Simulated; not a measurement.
The cell was built from the rocksalt type and relaxed in the same program, and has space group Fm-3m; it needn't be a known or the stable phase.

An input for CuO and the output that it gave: DFT, PBE, all-electron LAPW, scalar-relativistic.

Command: `dft run input.yaml --threads 1 --pin off --max-ram 2048MiB --backend cpu --events-out ev --progress --plain --runs-dir out` The run took 14 s on 1 thread of AMD EPYC 9R45 96-Core Processor (Zen 5) (shared host), peak memory 0.56 GiB.

```yaml
crystal:
  lattice:
    - [0.0, 2.1225350073, 2.1225350073]
    - [2.1225350073, 0.0, 2.1225350073]
    - [2.1225350073, 2.1225350073, 0.0]
  atoms:
    - { symbol: Cu, position: [0.0, 0.0, 0.0] }
    - { symbol: O, position: [0.5, 0.5, 0.5] }
kpoints:
  mp_grid: { grid: [16, 16, 16] }
  band_path:
    path:
      - [0.0, 0.0, 0.0]
      - [0.5, 0.0, 0.5]
      - [0.625, 0.25, 0.625]
      - [0.375, 0.375, 0.75]
      - [0.0, 0.0, 0.0]
      - [0.5, 0.5, 0.5]
      - [0.5, 0.25, 0.75]
      - [0.5, 0.0, 0.5]
    npoints: 14
scf:
  occupations: { method: fermi_dirac, width: 0.08 }
hamiltonian:
  xc: pbe
  pseudopotentials: { kind: all_electron, lapw: { basis_error: 0.0005 } }
output:
  forces: true
  stress: true
  eigenvalues: true
  fatbands: true
  populations: true
  dos: { projected: true, de: 0.2, e_range: [-14, 8] }
```

What the program printed:

```
Cu: projections on atomic orbitals take those of the free atom 1s2 2s2 2p6 3s2 3p6 3d10 4s1, of charge +0.00 (hamiltonian.pseudopotentials.projection_atoms)
O: projections on atomic orbitals take those of the free atom 1s2 2s2 2p4, of charge +0.00 (hamiltonian.pseudopotentials.projection_atoms)
LAPW: plane waves up to 10.184 Å⁻¹, error target 5.0e-4 eV per atom; small_component_spin mean_spin; O in spheres of 0.960 Å, 8 of its electrons in bands, Dirac shells []; Cu in spheres of 1.162 Å, 19 of its electrons in bands, Dirac shells []
Engine: dft
Pseudopotentials: kind: all_electron
Pseudopotential: Cu, LAPW, valence charge 19, Koelling and Harmon's equation, gaussian nucleus
Pseudopotential: O, LAPW, valence charge 8, Koelling and Harmon's equation, gaussian nucleus
Functional definition: PBE
  parameter kappa = 0.804
  parameter beta = 0.06672455060314922
  exchange = pbe_x(kappa = kappa, mu = beta*pi^2/3)
  correlation = pbe_c(beta = beta)
Crystal: 2 atoms, lattice volume = 19.125 Å³
Basis set: ecut = 395.1214304711008 eV, 331 PW (Γ), exchange–correlation at level 2
Bands: 18, of which v1, the nominal top of the filled ones, is band 14 counted from 1 (13 counted from 0)
Symmetry: 48 space group operations
Space group: Fm-3m (ITA 225), of the structure as read, at distance tolerance 2.7e-5 Å
k-points: 145 of 4096
Non-local potential: Cu, projectors of the file, none
Non-local potential: O, projectors of the file, none
Initial density: superposition of atomic densities (chi_scale 0.1, normalization cell, long waves kept (reshape's long-wave potential 0.00 eV rms))
Initial wavefunctions: plane waves of lowest kinetic energy (no species holds an atomic orbital)
Functional: x = pbe(κ = 0.804, μ = 0.2195149727645171), c = pbe(β = 0.06672455060314922)
iter 1 solved again at ethr=1.71e-2 eV; its pass at ethr=1.00e-1 eV (dr2=4.61e0 eV) is discarded
SCF iter   1: F=—  HF=-47083.735912 eV  |F-HF|=—  |Δ(HF+E_count)|=         —  Δρ=1.45e-1  dr2=4.61e0  ethr=1.71e-2  ⟨swp⟩=2.0  Hψ=16971  notcnv=0
preconditioner: auto → none  [metal: Δε(μ)=0.000 eV  Ē_g=14.182 eV  σ=0.080 eV  W_gap=0.00  n_scr=8 (ndim 8)  ℏωp=35.0 eV  f_vac=0.000  D(μ)=2.75/eV (n_scr^D=50)  sad-step TF]
SCF iter   2: F=—  HF=-47083.746931 eV  |F-HF|=—  |Δ(HF+E_count)|=   1.10e-2  Δρ=7.54e-2  dr2=9.85e-1  ethr=1.71e-2  ⟨swp⟩=2.7  Hψ=7814  notcnv=0
iter 3 solved again at ethr=2.37e-4 eV; its pass at ethr=3.65e-3 eV (dr2=6.40e-2 eV) is discarded
SCF iter   3: F=—  HF=-47081.051942 eV  |F-HF|=—  |Δ(HF+E_count)|=    2.69e0  Δρ=1.74e-2  dr2=6.40e-2  ethr=2.37e-4  ⟨swp⟩=2.0  Hψ=13201  notcnv=0
SCF iter   4: F=—  HF=-47081.016139 eV  |F-HF|=—  |Δ(HF+E_count)|=         —  Δρ=4.47e-3  dr2=2.82e-3  ethr=2.37e-4  ⟨swp⟩=2.0  Hψ=7376  notcnv=0
the basis was enlarged: its passes take 308.9 KiB over the memory plan, 1 of 1 planned eigensolver slots
SCF iter   5: F=—  HF=-47081.007992 eV  |F-HF|=—  |Δ(HF+E_count)|=   8.15e-3  Δρ=7.85e-4  dr2=7.43e-5  ethr=1.04e-5  ⟨swp⟩=2.0  Hψ=7281  notcnv=0
SCF iter   6: F=—  HF=-47081.007941 eV  |F-HF|=—  |Δ(HF+E_count)|=   5.07e-5  Δρ=3.32e-4  dr2=2.11e-5  ethr=2.75e-7  ⟨swp⟩=2.2  Hψ=7278  notcnv=0
SCF iter   7: F=—  HF=-47081.007954 eV  |F-HF|=—  |Δ(HF+E_count)|=   1.34e-5  Δρ=3.88e-5  dr2=2.16e-7  ethr=7.81e-8  ⟨swp⟩=2.0  Hψ=7251  notcnv=0
SCF iter   8: F=-47081.007954 eV  HF=-47081.007955 eV  |F-HF|=7.36e-8  |Δ(HF+E_count)|=   2.09e-7  Δρ=1.21e-5  dr2=3.31e-8  ethr=8.00e-10  ⟨swp⟩=3.0  Hψ=7497  notcnv=0
SCF 1 converged in 8 iterations: F = -47081.007954 eV  dr2 = 3.31e-8
NSCF: frozen V_eff on 99 k-points
SCF converged after 8 iterations
Free energy (F): -47081.007954 eV
Harris-Foulkes:  -47081.007955 eV  (|F-HF|=7.36e-8)
Internal energy: -47080.977015 eV  (E = F + TS)
E sigma→0 (E₀):  -47080.992485 eV
Entropy (-TS):   -0.030940 eV (-15.470 meV/atom)
Fermi energy:    12.956466 eV
--- Per-component energies (eV) ---
  E_band       = -1385.367106
  E_kinetic    = 47851.242123
  E_xc         = -2072.091119
  E_electrostatic = -92860.128019  (all electrons and nuclei)
  E_smearing   = -0.030940  (= −TS)
  E_closure    = 0.000000  (closes the sum)
  E_atoms      = -47071.435960  (free atoms, spherical and without spin; not in F)
  Σ components = -47081.007954   (vs F -47081.007954, Δ=0.00e0)
  Basis errors (estimates in eV, not in F): energy 1.8e-4 per atom: plane waves 1.6e-4 (8.6e-5 summed), levels above the bands 2.4e-88, relativity 1.3e-8, radial functions 2.1e-5, core shells 4.2e-10; eigenvalues (radial functions only) 8.6e-6; not estimated: angular momenta, meshes, grids; target (lapw.basis_error) 5.0e-4; muffin-tin radii O 0.960 Å, Cu 1.162 Å
--- Forces (eV/Å), atoms counted from 1 ---
  atom   1  Cu    -0.00000000     0.00000000     0.00000000
  atom   2  O      0.00000000    -0.00000000     0.00000000
  max |Σ_I F_I| component: 7.82e-30 eV/Å
--- Stress (GPa, compression-positive) ---
       -0.061802      -0.000000       0.000000
       -0.000000      -0.061802      -0.000000
        0.000000      -0.000000      -0.061802
  P = ⅓ Tr σ = -0.0618 GPa (-0.618 kbar)
--- Band table (eV; the first three rows and the last of 145) ---
  k-point 0: bands = ["-493.5009", "-99.1597", "-56.5404", "-56.5404", "-56.5404", "-6.5646", "10.5238", "10.5238", "10.5238", "10.5847", "10.5847", "10.5847", "10.7824", "10.7824", "14.2950", "31.0799", "31.5447", "31.5447"]
  k-point 1: bands = ["-493.5009", "-99.1597", "-56.5410", "-56.5405", "-56.5405", "-6.5233", "10.0297", "10.1242", "10.1242", "10.5747", "10.5747", "10.7813", "11.2259", "11.2259", "14.6110", "29.6401", "31.3677", "31.3677"]
  k-point 2: bands = ["-493.5009", "-99.1595", "-56.5426", "-56.5407", "-56.5407", "-6.4033", "9.2320", "9.6302", "9.6302", "10.6351", "10.6351", "10.8942", "11.7574", "11.7574", "15.3506", "27.9217", "30.7435", "30.7435"]
  k-point 144: bands = ["-493.5009", "-99.1582", "-56.5504", "-56.5504", "-56.5464", "-5.1037", "7.5245", "7.5245", "7.8312", "11.1906", "11.1906", "11.3291", "11.3959", "12.3144", "20.8067", "23.5531", "23.5531", "25.8925"]
--- Löwdin populations: 2 sites ---
  site symbol       q [e]
     0     Cu     27.9491
     1      O      8.9373
  spilling = 0.003071 (of n_electrons = 37.000000)
```
